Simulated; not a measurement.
**W, diamond: geometry optimisation**

Level of theory: DFT, LDA (PW92), plane waves (420 eV) with PAW, scalar-relativistic. (PAW data from PBE, frozen cores regenerated.)

k-point mesh 10×10×10, Fermi-Dirac smearing 0.1 eV, no spin polarisation. Cell and atoms relax.

Starting structure:

```
CELL_PARAMETERS angstrom
0.00000 2.77607 2.77607
2.77607 0.00000 2.77607
2.77607 2.77607 0.00000
ATOMIC_POSITIONS crystal
W 0.12500 0.12500 0.12500
W 0.87500 0.87500 0.87500
```

Q: The pressure at the start is 13.6 GPa. By how much does the volume change?

A: From 21.39 to 23.30 Å³ per atom, 8.9 %. The final cell has a = 5.712 Å.

Q: How much energy does the relaxation gain?

A: 75.5 meV per atom.

Path of the relaxation (the plane waves are chosen anew near the end, which can shift the energy a little):

| step | E − E(final) (meV/atom) | V (Å³/atom) | P (GPa) | max force (eV/Å) |
| --- | --- | --- | --- | --- |
| 0 | 75.49 | 21.394 | 13.62 | 0.000 |
| 1 | 21.04 | 24.399 | -5.76 | 0.000 |
| 2 | 0.61 | 23.421 | -0.72 | 0.000 |
| 3 | 0.31 | 23.297 | 0.00 | 0.000 |
| 4 | 0.00 | 23.297 | 0.00 | 0.000 |

Run time: the run behind this (2 atoms in its input) took 3.7 s (wall time) on 2 threads of Arm Neoverse V2. Launch command: `dft run input.yaml --threads 2 --pin off --max-ram 5120MiB --backend cpu --events-out ev --progress --plain --runs-dir out`. The host was shared, so the time is rough. The program was a development build.
